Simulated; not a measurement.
ScAs: settings compared

Launch command:

```bash
dft run input.yaml --threads 1 --pin off --max-ram 2560MiB --backend cpu --events-out ev --progress --plain --runs-dir out
```

Input:

```yaml
crystal:
  lattice:
    - [0.0, 2.729146, 2.729146]
    - [2.729146, 0.0, 2.729146]
    - [2.729146, 2.729146, 0.0]
  atoms:
    - { symbol: As, position: [0.5, 0.5, 0.5] }
    - { symbol: Sc, position: [0.0, 0.0, 0.0] }
  symmetry: { tolerance: 0.0003 }
kpoints:
  mp_grid: { grid: [6, 6, 6], shift: [0, 0, 0] }
magnetization:
  spin_polarized: false
scf:
  occupations: { method: fermi_dirac }
hamiltonian:
  pseudopotentials: { kind: paw }
  xc: pbe
basis:
  ecutwfc: 420
output:
  forces: true
  stress: true
  eigenvalues: true
  write_density: true
  write_potential: true
  elf: true
  volumetric_format: npy
```

Origin of the cell: a known structure type with other elements, at an estimated volume, so it need not be a known compound.

The smearing width isn't typed, so it takes its default of 0.1 eV.

Output of this run (shortened):

```
SCF iter   1: F=—  HF=-6994.707906 eV  Δρ=6.56e-4  dr2=1.36e-4
SCF iter   2: F=—  HF=-6994.707555 eV  Δρ=3.19e-4  dr2=1.68e-5
SCF iter   3: F=—  HF=-6994.707578 eV  Δρ=9.04e-5  dr2=1.79e-6
SCF iter   4: F=-6994.707580 eV  HF=-6994.707580 eV  Δρ=1.65e-5  dr2=3.68e-8
SCF iter   5: F=-6994.707580 eV  HF=-6994.707580 eV  Δρ=2.22e-6  dr2=9.68e-10
SCF iter   6: F=-6994.707580 eV  HF=-6994.707580 eV  Δρ=2.28e-7  dr2=1.34e-11
SCF 1 converged in 6 iterations: F = -6994.707580 eV  dr2 = 1.34e-11
SCF converged after 6 iterations
Free energy (F): -6994.707580 eV
Harris-Foulkes:  -6994.707580 eV  (|F-HF|=6.37e-12)
Internal energy: -6994.694944 eV  (E = F + TS)
E sigma→0 (E₀):  -6994.701262 eV
Entropy (-TS):   -0.012636 eV (-6.318 meV/atom)
Fermi energy:    10.949517 eV
--- Per-component energies (eV) ---
  E_band       = -359.866799
  E_kinetic    = 366.905515
  E_local      = -2416.278468  (includes V_loc(G=0)·N_el)
  E_nonlocal   = -589.218711
  E_hartree    = 1186.775115
  E_xc         = -185.660269
  E_vxc        = -211.281698  (∫ρ·V_xc dr)
  E_paw        = -2790.358622  (= ΣΔE_a)
  E_vpaw       = 116.456390  (= ΣTr[D̂ρ^β])
  E_aug_tail   = 0.000018  (compensation charges beyond the density's cutoff)
  E_ewald      = -2566.859521
  E_smearing   = -0.012636  (= −TS)
  Σ components = -6994.707580   (vs F -6994.707580, Δ=0.00e0)
--- Forces (eV/Å), atoms counted from 1 ---
  atom   1  As     0.000000    -0.000000    -0.000000
  atom   2  Sc    -0.000000     0.000000     0.000000
  max |Σ_I F_I| component: 0.0 eV/Å
--- Stress (GPa, compression-positive) ---
        1.242110      -0.000000       0.000000
        0.000000       1.242110      -0.000000
        0.000000      -0.000000       1.242110
  P = ⅓ Tr σ = 1.2421 GPa (12.421 kbar)
```

The same input was run again with these changes:

1. `hamiltonian.hubbard` default → { sites: [{ species: Sc, l: d, u_eff: 5.0 }], double_counting: amf }; `kpoints.mp_grid.grid` [6, 6, 6] → [8, 8, 8]; `scf.occupations.width` default → 0.01
2. `hamiltonian.xc` pbe → r2scan
3. `hamiltonian.dispersion` default → d3bj
4. `kpoints.mp_grid.grid` [6, 6, 6] → [1, 1, 1]; `scf.max_iter` default → 50

```json
{"run": "base", "end": "converged", "SCF iterations": "6", "P (GPa)": "1.24", "max force component (eV/Å)": "0.000", "moment (μB)": "–", "ΔE(σ→0) (meV/atom)": "0"}
{"run": "1", "end": "converged", "SCF iterations": "8", "P (GPa)": "1.49", "max force component (eV/Å)": "0.000", "moment (μB)": "–", "ΔE(σ→0) (meV/atom)": "–"}
{"run": "2", "end": "converged", "SCF iterations": "8", "P (GPa)": "0.89", "max force component (eV/Å)": "0.000", "moment (μB)": "–", "ΔE(σ→0) (meV/atom)": "–"}
{"run": "3", "end": "converged", "SCF iterations": "6", "P (GPa)": "-2.42", "max force component (eV/Å)": "0.000", "moment (μB)": "–", "ΔE(σ→0) (meV/atom)": "–"}
{"run": "4", "end": "converged", "SCF iterations": "11", "P (GPa)": "60.63", "max force component (eV/Å)": "0.000", "moment (μB)": "–", "ΔE(σ→0) (meV/atom)": "8573.27"}
```

Energies are compared only where functional, datasets, charge and starting cell are the same.

Not properties of the system: run 4 (one k-point for a small cell).

Caveats of the base run: the k mesh is coarse if the cell is a metal.

Run 2: the cutoff lies below the datasets' advice.

Time of the base run: 0.95 s on 1 thread of Intel(R) Xeon(R) Platinum 8488C (Sapphire Rapids), on a shared host, peak memory 0.37 GiB, from the program's own first density.
